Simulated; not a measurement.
# One crystal, many levels of theory: In3GaP4 (quasi-random alloy, started on the GaP lattice) (P1)

Aim: the gap of In3GaP4 (quasi-random alloy, started on the GaP lattice) (P1) at several levels of theory on one structure, with the time that each takes.

Program: an electronic-structure code. Level of theory: density functionals, hybrids and G0W0, plane waves, PAW. Results are calculated unless marked as measured.

### 1. The structure

The cell holds 32 atoms: 4 Ga, 12 In and 16 P. Its edges and angles: a = 9.898 Å, b = 9.901 Å, c = 9.893 Å, α = 109.5°, β = 109.5°, γ = 109.5°. It derives from GaP.

The structure was relaxed with LDA. The runs that relaxed it are not among those shown. The default PAW set here is soft_2. Its files were made with PBE.

### 2. LDA on the 4×4×4 mesh

Levels along a band path and on the mesh show where this functional puts the band edges.

This step: DFT, LDA, plane waves, PAW.

File input.yaml:

```yaml
crystal:
  lattice:
    - [-5.7157253596, 5.714119744, -5.7140078984]
    - [5.7178479516, 5.7163494784, 5.7141150407]
    - [5.7116550362, -5.7142268864, -5.7100447173]
  atoms:
    - { symbol: Ga, position: [0.0062605256, -0.0003827223, 0.0016119557] }
    - { symbol: In, position: [0.2475405168, 0.4953287688, 0.2481162535] }
    - { symbol: In, position: [0.4929097767, 0.0002785294, 0.4976180423] }
    - { symbol: In, position: [0.7524999517, 0.5043380545, 0.7522465831] }
    - { symbol: In, position: [0.747904229, 0.2502833834, 0.0026884215] }
    - { symbol: Ga, position: [0.0033113129, 0.7549409378, 0.2519456278] }
    - { symbol: In, position: [0.2479357613, 0.241514029, 0.493241913] }
    - { symbol: In, position: [0.5025710527, 0.7549647822, 0.7528052348] }
    - { symbol: In, position: [0.5029770067, 0.495682782, 0.0026947319] }
    - { symbol: In, position: [0.752318647, 4.07616e-05, 0.2476798655] }
    - { symbol: In, position: [-0.0029368916, 0.5046604498, 0.4975124692] }
    - { symbol: Ga, position: [0.2482105254, 0.0010991294, 0.7513787828] }
    - { symbol: In, position: [0.2475790953, 0.7584510292, 0.0017646202] }
    - { symbol: Ga, position: [0.4933099335, 0.2462363188, 0.2433477134] }
    - { symbol: In, position: [0.7567233559, 0.7499244696, 0.5020830441] }
    - { symbol: In, position: [0.0018808696, 0.2446160743, 0.7523275803] }
    - { symbol: P, position: [-0.00391667, 0.2332733846, 0.0012711274] }
    - { symbol: P, position: [0.2359467667, 0.7466537607, 0.2475467035] }
    - { symbol: P, position: [0.5020533929, 0.2529518826, 0.4868609721] }
    - { symbol: P, position: [0.76550547, 0.7659843909, 0.7639381637] }
    - { symbol: P, position: [0.7664203475, 0.5138906057, 0.0149581098] }
    - { symbol: P, position: [-0.0003356906, -0.0134141436, 0.2344040139] }
    - { symbol: P, position: [0.2491434801, 0.4976657437, 0.5016941961] }
    - { symbol: P, position: [0.4861097048, 0.0030803127, 0.7509972971] }
    - { symbol: P, position: [0.4962308885, 0.7465210875, 0.0008767851] }
    - { symbol: P, position: [0.7350821813, 0.2495840295, 0.2508008487] }
    - { symbol: P, position: [0.0155426831, 0.7667101155, 0.5005053025] }
    - { symbol: P, position: [0.2524553574, 0.2373518121, 0.7479773156] }
    - { symbol: P, position: [0.2489612181, 0.0128211133, -0.0027440568] }
    - { symbol: P, position: [0.5019824434, 0.4893875507, 0.2538494849] }
    - { symbol: P, position: [0.7456223037, -0.0032061036, 0.4975818753] }
    - { symbol: P, position: [0.0022004545, 0.4987676802, 0.7504190218] }
kpoints:
  mp_grid: { grid: [4, 4, 4] }
  band_path:
    path:
      - [[0.0, 0.0, 0.0], [0.5, 0.0, 0.0]]
      - [[0.0, 0.5, 0.0], [0.0, 0.0, 0.0], [0.0, 0.0, 0.5]]
      - [[0.5, 0.5, 0.5], [0.0, 0.0, 0.0]]
    npoints: 10
hamiltonian:
  xc: lda
scf:
  occupations: { method: fermi_dirac, width: 0.02 }
  n_extra_bands: 14
output:
  eigenvalues: true
  write_density: true
  write_potential: true
  elf: true
  volumetric_format: npy
```

Launch:

```
> dft run input.yaml --threads 2 --pin off --max-ram 92160MiB --backend cuda --events-out ev --progress --plain --runs-dir out --devices 1 --max-vram 13GiB  # rebuilt from the run's record
```

Numbers of over 12 decimals in the logs are rounded to 6 here.

What it wrote:

```text
scf.n_extra_bands = 14 over 144 filled bands (N_el = 288.0): the run solves 158 bands
GPUs: using 1 of 1 available (devices: 1).
Engine: dft, x86_64-unknown-linux-gnu
Pseudopotentials: kind: paw
Pseudopotential: Ga, paw, valence charge 13, recommended cutoff 420 eV (normal), Ga.paw
Pseudopotential: In, paw, valence charge 13, recommended cutoff 420 eV (normal), In.paw
Pseudopotential: P, paw, valence charge 5, recommended cutoff 420 eV (normal), P.paw
Functional definition: SPW92
  exchange = slater_x
  correlation = pw_c
device memory: the entry about to start is reckoned to put 8.2 GiB on a device that reports 38.3 GiB free (of which the cap on the GPU budget leaves the run 13.0 GiB)
GPU FFT provider: cuFFT
GPU libraries: cuBLAS 13.8.2, cuFFT 12.4.0, cuSOLVER 12.3.4
Crystal: 32 atoms, lattice volume = 746.245 Å³
Basis set: ecut = 420 eV, 14627 PW (Γ)
Bands: 158, of which v1, the nominal top of the filled ones, is band 144 counted from 1 (143 counted from 0)
Symmetry: 1 space group operations
Space group: P1 (ITA 1), of the structure as read, at distance tolerance 9.1e-5 Å
k-points: 36 of 64 (time reversal used)
Non-local potential: Ga, projectors of the file, l = 0: 2, l = 1: 2, l = 2: 3, l = 3: 1
Non-local potential: In, projectors of the file, l = 0: 2, l = 1: 2, l = 2: 2, l = 3: 2
Non-local potential: P, projectors of the file, l = 0: 2, l = 1: 2, l = 2: 2
PAW form: soft (Blöchl's): semilocal exchange-correlation on the pseudo side does not see the compensation charge
PAW frozen core: Ga, regenerated for the run's functional, and the local potential with it (the file was generated under x = pbe(κ = 0.804, μ = 0.219515), c = pbe(β = 0.066725))
PAW frozen core: In, regenerated for the run's functional, and the local potential with it (the file was generated under x = pbe(κ = 0.804, μ = 0.219515), c = pbe(β = 0.066725))
PAW frozen core: P, regenerated for the run's functional, and the local potential with it (the file was generated under x = pbe(κ = 0.804, μ = 0.219515), c = pbe(β = 0.066725))
PAW one-centre angular grid: Ga, 590 points (default); XC on 64 Gauss nodes
PAW one-centre angular grid: In, 590 points (default); XC on 64 Gauss nodes
PAW one-centre angular grid: P, 110 points (default); XC on 64 Gauss nodes
Initial density: superposition of atomic densities (neutral atoms: chi_scale 0, normalization atom), corrected by the library's trained network
Initial wavefunctions: pseudopotential atomic-orbital guess
GPU buffer pool allocated for 373248 grid points (all kernels)
GPU transforms: local potential and band sums: pruned to the plane-wave sphere, on 72×72×72
Functional: x = slater, c = lda
SCF iter   1: F=—  HF=-91937.462393 eV  |F-HF|=—  |Δ(HF+E_count)|=         —  Δρ=8.01e-3  dr2=4.63e-1  ethr=1.77e-3  ⟨swp⟩=8.9  Hψ=27898  notcnv=0  defer=2
preconditioner: auto → Resta (q_TF=auto, 2.328 Å⁻¹)  ε∞=4.4  [insulator: Δε(μ)=0.722 eV  Ē_g=12.516 eV  σ=0.020 eV  W_gap=1.00  n_scr=140 (ndim 8)  ℏωp=23.1 eV  f_vac=0.013  D(μ)=0.00/eV (n_scr^D=0)  ε∞_Penn≈4.4]
SCF iter   2: F=—  HF=-91937.321793 eV  |F-HF|=—  |Δ(HF+E_count)|=   1.41e-1  Δρ=3.63e-3  dr2=9.72e-2  ethr=1.61e-4  ⟨swp⟩=2.1  Hψ=8725  notcnv=0  defer=281
SCF iter   3: F=—  HF=-91937.294146 eV  |F-HF|=—  |Δ(HF+E_count)|=   2.76e-2  Δρ=6.81e-4  dr2=3.29e-3  ethr=3.37e-5  ⟨swp⟩=3.8  Hψ=12445  notcnv=0  defer=281
SCF iter   4: F=—  HF=-91937.294966 eV  |F-HF|=—  |Δ(HF+E_count)|=   8.20e-4  Δρ=3.79e-4  dr2=9.55e-4  ethr=1.14e-6  ⟨swp⟩=2.0  Hψ=10678  notcnv=0  defer=281
SCF iter   5: F=—  HF=-91937.293042 eV  |F-HF|=—  |Δ(HF+E_count)|=   1.92e-3  Δρ=1.00e-4  dr2=1.01e-4  ethr=3.32e-7  ⟨swp⟩=2.0  Hψ=10570  notcnv=0  defer=281
SCF iter   6: F=—  HF=-91937.292331 eV  |F-HF|=—  |Δ(HF+E_count)|=   7.11e-4  Δρ=3.05e-5  dr2=9.26e-6  ethr=3.52e-8  ⟨swp⟩=2.0  Hψ=6664  notcnv=0  defer=281
SCF iter   7: F=—  HF=-91937.293392 eV  |F-HF|=—  |Δ(HF+E_count)|=   1.06e-3  Δρ=8.47e-6  dr2=5.11e-7  ethr=3.22e-9  ⟨swp⟩=3.0  Hψ=12431  notcnv=0  defer=281
SCF iter   8: F=-91937.293392 eV  HF=-91937.293392 eV  |F-HF|=2.20e-8  |Δ(HF+E_count)|=   8.04e-8  Δρ=1.81e-6  dr2=5.07e-8  ethr=3.47e-11  ⟨swp⟩=10.6  Hψ=22364  notcnv=0
SCF 1 converged in 8 iterations: F = -91937.293392 eV  dr2 = 5.07e-8
[...]
device memory: the entry about to start is reckoned to put 5.7 GiB on a device that reports 34.6 GiB free (of which the cap on the GPU budget leaves the run 13.0 GiB)
NSCF: frozen V_eff on 43 k-points
SCF converged after 8 iterations
Free energy (F): -91937.293392 eV
Harris-Foulkes:  -91937.293392 eV  (|F-HF|=2.20e-8)
Internal energy: -91937.293392 eV  (E = F + TS)
E sigma→0 (E₀):  -91937.293392 eV
Fermi energy:    7.513946 eV
--- Per-component energies (eV) ---
  E_band       = -863.275689
  E_kinetic    = 4530.283998
  E_local      = -25545.052862  (includes V_loc(G=0)·N_el)
  E_nonlocal   = 6718.129071
  E_hartree    = 10651.854526
  E_xc         = -3817.664012
  E_vxc        = -2423.746712  (∫ρ·V_xc dr)
  E_paw        = -64488.850583  (= ΣΔE_a)
  E_vpaw       = -5446.594263  (= ΣTr[D̂ρ^β])
  E_aug_tail   = -0.000102  (compensation charges beyond the density's cutoff)
  E_ewald      = -19998.199408
  E_core_change = 12.205980  (= ΣΔE_core)
  E_smearing   = -0.000000  (= −TS)
  E_closure    = 0.000000  (closes the sum)
  Σ components = -91937.293392   (vs F -91937.293392, Δ=0.00e0)
--- Band table (eV; the first three rows and the last of 36) ---
  k-point 0: bands = [... 140 lower, 6.1877, 7.0824, 7.0986, 7.1167, 7.8977, 8.5735, 8.5994, 8.6220, ... 10 higher]
  k-point 1: bands = [... 140 lower, 6.2240, 6.4790, 6.7591, 7.0415, 8.7333, 8.8754, 8.8976, 8.9510, ... 10 higher]
  k-point 2: bands = [... 140 lower, 5.9737, 5.9914, 6.7809, 6.8906, 9.0609, 9.1884, 9.2880, 9.4439, ... 10 higher]
  k-point 35: bands = [... 140 lower, 6.1262, 6.1384, 6.1550, 6.1933, 8.3232, 8.4377, 8.4662, 8.6088, ... 10 higher]
```

The job ended after 20 s (1 × NVIDIA H100 80GB HBM3 (shared by 6 runs) with 2 threads of AMD EPYC 7R13 (Zen 3), shared host; peak memory 2.4 GiB).

In the SCF lines HF is the Harris–Foulkes energy and dr2 the Hartree energy of the density residual, in eV; the loop may stop once dr2 is under the threshold and the program's other checks hold. Hψ counts applications of the Hamiltonian.

This step gave:

- filled bands: 144
- gap: 0.7810 eV
- valence top at: Γ
- conduction bottom at: Γ
- least direct gap: 0.7810 eV

Over mesh and path the gap is 0.781 eV, in a supercell, where edges may be folded.

### 3. LDA+SOC on the 4×4×4 mesh

This run has two-component orbitals with spin-orbit coupling.

This step: DFT, LDA with spin-orbit coupling, plane waves, PAW.

input.yaml: that of step 2 with these lines changed.

```diff
@@ -42,6 +42,8 @@
     path:
-      - [[0.0, 0.0, 0.0], [0.5, 0.0, 0.0]]
-      - [[0.0, 0.5, 0.0], [0.0, 0.0, 0.0], [0.0, 0.0, 0.5]]
-      - [[0.5, 0.5, 0.5], [0.0, 0.0, 0.0]]
-    npoints: 10
+      - [0.0, 0.0, 0.0]
+      - [0.5, 0.0, 0.0]
+      - [0.0, 0.5, 0.0]
+      - [0.0, 0.0, 0.5]
+      - [0.5, 0.5, 0.5]
+    npoints: 1
 hamiltonian:
@@ -50,3 +52,6 @@
   occupations: { method: fermi_dirac, width: 0.02 }
-  n_extra_bands: 14
+  n_extra_bands: 28
+magnetization:
+  noncollinear: true
+  spin_orbit: true
 output:
```

What it wrote:

```text
[...]
GPUs: using 1 of 1 available (devices: 1).
[...]
non-collinear run that drives no moment, with spin-orbit: no starting moment large enough to seed its density (crystal.atoms[].spin), no starting occupations that ask for one, no magnetisation constraint and no magnetic field, so the semilocal B_xc is pinned to zero
GPU FFT provider: cuFFT
GPU libraries: cuBLAS 13.8.2, cuFFT 12.4.0, cuSOLVER 12.3.4
Crystal: 32 atoms, lattice volume = 746.245 Å³
Basis set: ecut = 420 eV, 14627 PW (Γ)
Bands: 316, of which v1, the nominal top of the filled ones, is band 288 counted from 1 (287 counted from 0)
Symmetry: 1 space group operations + 1 with time reversal
[...]
k-points: 36 of 64 (time reversal used)
Projection manifold: j_resolved (fully-relativistic pseudo-atomic orbitals)
[...]
GPU buffer pool allocated for 373248 grid points (all kernels)
[...]
site 7: m = (+0.0000, +0.0000, +0.0000) μB, |m| = 0.0000 μB  (R = 1.03 Å)
[...]
site 28: m = (+0.0000, +0.0000, +0.0000) μB, |m| = 0.0000 μB  (R = 0.98 Å)
  site 29: m = (+0.0000, +0.0000, +0.0000) μB, |m| = 0.0000 μB  (R = 0.97 Å)
  site 30: m = (+0.0000, +0.0000, +0.0000) μB, |m| = 0.0000 μB  (R = 1.03 Å)
  site 31: m = (+0.0000, +0.0000, +0.0000) μB, |m| = 0.0000 μB  (R = 1.03 Å)
Free energy (F): -91959.787701 eV
[...]
Internal energy: -91959.787701 eV  (E = F + TS)
E sigma→0 (E₀):  -91959.787701 eV
Fermi energy:    7.524156 eV
[...]
--- Band table (eV; the first three rows and the last of 36) ---
  k-point 0: bands = [... 284 lower, 7.1220, 7.1220, 7.1416, 7.1416, 7.8986, 7.8986, 8.5710, 8.5710, ... 24 higher]
  k-point 1: bands = [... 284 lower, 6.7177, 6.7826, 7.0366, 7.0490, 8.7233, 8.7399, 8.8677, 8.8741, ... 24 higher]
  k-point 2: bands = [... 284 lower, 6.7786, 6.7786, 6.8889, 6.8889, 9.0595, 9.0595, 9.1853, 9.1853, ... 24 higher]
  k-point 35: bands = [... 284 lower, 6.1938, 6.1938, 6.2161, 6.2161, 8.3222, 8.3222, 8.4374, 8.4374, ... 24 higher]
[key lines of the parts left out:]
SCF converged after 9 iterations
Magnetization: |M| = 0.0000 μB,  M = (+0.0000, +0.0000, +0.0000) μB
```

Elapsed: 43 s, on 1 × NVIDIA H100 80GB HBM3 (shared by 6 runs) with 2 threads; peak memory 6.9 GiB; 46 s of CPU time.

This step gave:

```
gap                  : 0.7570 eV
valence top at       : Γ
conduction bottom at : Γ
least direct gap     : 0.7570 eV
```

Over mesh and listed points the gap is 0.757 eV, in a supercell, where edges may be folded. LDA+SOC against LDA: 0.757 − 0.781 = −0.024 eV, with the same mesh, set of files (read in its fully relativistic form for the spin-orbit run) and cutoff, and both edges at the same k points. The spin-orbit run sees mesh and listed points alone, so its gap is an upper bound: the coupling can move an edge off these points, the more so as this crystal has no centre of inversion, and the change over the zone, its sign included where it is small, is not known.

### 4. HSE06 on the 2×2×2 mesh

HSE06 mixes in a quarter of exact exchange at short range.

This step: DFT, HSE06, plane waves, PAW.

input.yaml: that of step 3 with these lines changed.

```diff
@@ -39,3 +39,3 @@
 kpoints:
-  mp_grid: { grid: [4, 4, 4] }
+  mp_grid: { grid: [2, 2, 2] }
   band_path:
@@ -49,14 +49,7 @@
 hamiltonian:
-  xc: lda
+  xc: hse06
 scf:
-  occupations: { method: fermi_dirac, width: 0.02 }
-  n_extra_bands: 28
-magnetization:
-  noncollinear: true
-  spin_orbit: true
+  occupations: { method: fixed }
+  n_extra_bands: 14
 output:
   eigenvalues: true
-  write_density: true
-  write_potential: true
-  elf: true
-  volumetric_format: npy
```

What it wrote:

```text
[...]
GPUs: using 1 of 1 available (devices: 1).
[...]
davidson cushion auto → on  (no smearing: the cushion is to keep the highest requested band from converging to the state above it; pin scf.eigensolver.cushion to override)
[...]
GPU FFT provider: cuFFT
GPU libraries: cuBLAS 13.8.2, cuFFT 12.4.0, cuSOLVER 12.3.4
Crystal: 32 atoms, lattice volume = 746.245 Å³
Basis set: ecut = 420 eV, 14627 PW (Γ)
[...]
Fermi energy:    6.947656 eV
[...]
--- Band table (eV; the first three rows and the last of 8) ---
  k-point 0: bands = [... 140 lower, 5.9563, 6.9143, 6.9299, 6.9477, 8.7859, 9.1706, 9.1945, 9.2189, ... 10 higher]
  k-point 1: bands = [... 140 lower, 5.7334, 5.7664, 6.5924, 6.7092, 9.7464, 9.9230, 9.9982, 10.2580, ... 10 higher]
  k-point 2: bands = [... 140 lower, 5.7680, 5.7772, 6.5672, 6.7390, 9.7358, 10.0447, 10.1886, 10.2276, ... 10 higher]
  k-point 7: bands = [... 140 lower, 5.8865, 5.8994, 5.9166, 5.9566, 9.0981, 9.2242, 9.2547, 9.4143, ... 10 higher]
[key lines of the parts left out:]
Free energy (F): -94463.826460 eV
```

It took 3.1 min on 1 × NVIDIA H100 80GB HBM3 (shared by 6 runs) with 2 threads; peak memory 2.7 GiB; 5 min of CPU time.

Numbers from this step:

```
gap                     : 1.838 eV
valence top at          : Γ
conduction bottom at    : Γ
least direct gap        : 1.838 eV
exact-exchange fraction : 0.25
```

Over mesh and listed points the gap is 1.838 eV, in a supercell, where edges may be folded. HSE06 against LDA: 1.838 − 0.781 = +1.057 eV. The runs also differ in mesh (4×4×4 and 2×2×2), so how much of this comes from the functional alone is not known.

(Part 1 of 2 ends here.)

[Paths, hosts, dates, memory and timing lines, banners, echoed tables and standing remarks are left out of the program output.]

[Logs are printed without paths, hosts, clocks, repeated set-up lines and the standing remarks that a program may print on its own settings, such as how far it seeks lower states.]

[Runs of the session that timed out or met a known fault of the program may be left out.]

[Cells called generated may have been cut or substituted from an entry of the Crystallography Open Database or the Materials Project.]

[Hosts, paths, dates, database ids (printed as entryN), source tags and the programs' standing remarks are cut or masked in the printed files.]

[Where an RPA ε∞ is given, it is that of the G0W0 mesh and is not shown converged in it. Names of k-points follow the symmetry that the program found, which can be lower than the space group named. Band edges on a path are those of the sampled points; other points can move an edge, and change direct to indirect where valleys lie close.]

[Hybrid gaps are those of their k-mesh and are not shown converged in it.]
